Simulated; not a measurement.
# rocksalt-structured AcTe

Computed with an electronic-structure code (plane waves, PAW, 600 eV cutoff): PBE, scalar-relativistic, no spin polarisation, 10×10×10 k-mesh, Gaussian smearing of 0.05 eV. The datasets are the program's generated set soft_2.

```xyz
2
Lattice="0.0000 3.3468 3.3468 3.3468 0.0000 3.3468 3.3468 3.3468 0.0000" Properties=species:S:1:pos:R:3 pbc="T T T"
Ac    3.3468    3.3468    3.3468
Te    0.0000    0.0000    0.0000
```

The start was a prototype's sites filled with these elements, not a measured cell.

The geometry was relaxed with PBE and stays fixed; the gap of the first row includes a band path, the others are on their meshes. A negative pressure means that the level wants a smaller cell.

| level | k-mesh | gap (eV) | P (GPa) | f electrons (Löwdin) | rough cost (core-min) |
| --- | --- | --- | --- | --- | --- |
| PBE | 10×10×10 | metal | 0.0 | 0.45 | – |
| LDA | 10×10×10 | metal | -3.4 | 0.44 | 0.19 |
| PBE with spin–orbit coupling | 10×10×10 | metal | -0.1 | 0.42 | 1.2 |

(1) Give the gap and the pressure for r²SCAN (10×10×10).

(2) What do the gap and the pressure become under PBEsol (10×10×10)?

Answers:

(1) Gap zero (metallic), pressure 0.2 GPa; cost roughly 21 core-seconds.

(2) Gap zero (metallic), pressure -2.2 GPa; cost about 11 core-seconds.

**Why the levels differ.**

To first order a pressure P at this geometry moves the equilibrium volume by ΔV/V ≈ P/B0, with B0 = 53 GPa from PBE's equation of state: r²SCAN 0.23/52.5 = +0.4 %, about 37.7 Å³/atom; PBEsol −2.24/52.5 = −4.3 %, about 35.9 Å³/atom; LDA −3.36/52.5 = −6.4 %, about 35.1 Å³/atom (from 37.49). These are estimates, not relaxations, and those over 6 % overshoot where the cell shrinks, since it stiffens.

The pressures rise from LDA over PBEsol to PBE. The gradient terms favour an uneven density and so weaken the binding; PBEsol's are smaller than PBE's, and LDA has none.

The cell is a metal with an odd number of electrons, and spin polarisation wasn't tried.

Pressures are a third of the stress tensor's trace; costs are rough, on shared cores.
